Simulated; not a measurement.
All numbers below come from DFT PBE, scalar-relativistic, plane waves, PAW. Cutoff 420 eV, Γ-centred meshes of about 0.25 Å⁻¹ or finer for metals and 0.3 Å⁻¹ for insulators (2π included), Gaussian smearing. No spin polarisation.

Relaxed structures of ZnBi₂O₂, with energies over the first row. Coordination counts O atoms around Bi and Zn (those within 1.25 times the shortest such distance or 1.15 times the sum of covalent radii, 1.27 where that leaves under three).

```
#      form               sites  V (Å³/atom)  coordination  ΔE (meV/atom)
1      Ibam  Zn 4a; Bi 8j; O 8j         24.4    Zn 4, Bi 1              0
2  I4_1/amd  Zn 4a; Bi 8d; O 8e         24.3    Zn 2, Bi 2            126
```

A further structure, relaxed alike:

```cif
data_structure
_symmetry_space_group_name_H-M 'Pbam'
_symmetry_Int_Tables_number 55
_cell_length_a 4.6499
_cell_length_b 10.7995
_cell_length_c 4.6444
_cell_angle_alpha 90.000
_cell_angle_beta 90.000
_cell_angle_gamma 90.000
_cell_volume 233.23
loop_
_atom_site_label
_atom_site_type_symbol
_atom_site_symmetry_multiplicity
_atom_site_Wyckoff_symbol
_atom_site_fract_x
_atom_site_fract_y
_atom_site_fract_z
_atom_site_occupancy
Zn1 Zn 2 a 0.00000 0.00000 0.00000 1
Bi1 Bi 4 h 0.14394 0.34731 0.50000 1
O1 O 4 g 0.73967 0.12345 0.00000 1
```

Question: Where does it fall in the ranking, and at what energy?

Answer: It is the highest, 148 meV/atom above row 1, with space group Pbam (No. 55) and 23.3 Å³/atom. Counting O atoms around Bi and Zn, this cell has Zn 2, Bi 2 and row 1 has Zn 4, Bi 1. Zn has 2 O at 1.80 Å; Bi has 2 O at 2.39 Å; O is surrounded by 1 Zn at 1.80 Å and 2 Bi at 2.39 Å.

The k mesh leaves some 4 meV/atom of noise in the energy of each metallic cell. Spin–orbit coupling, which can matter for Bi, is left out. With atoms moved at random, row 1 came back. Row 2 and the further cell had no clear such test and can be saddle points.

Timing: 3 of the runs behind this (PBE cell relaxation; inputs of 10 atoms) needed 3.8 to 17 min of wall time each, on one thread of Arm Neoverse V2. Launch command: `dft run input.yaml --threads 1 --pin off --max-ram 2560MiB --backend cpu --events-out ev --progress --plain --runs-dir out`. The hosts were shared, and the program was a development build.
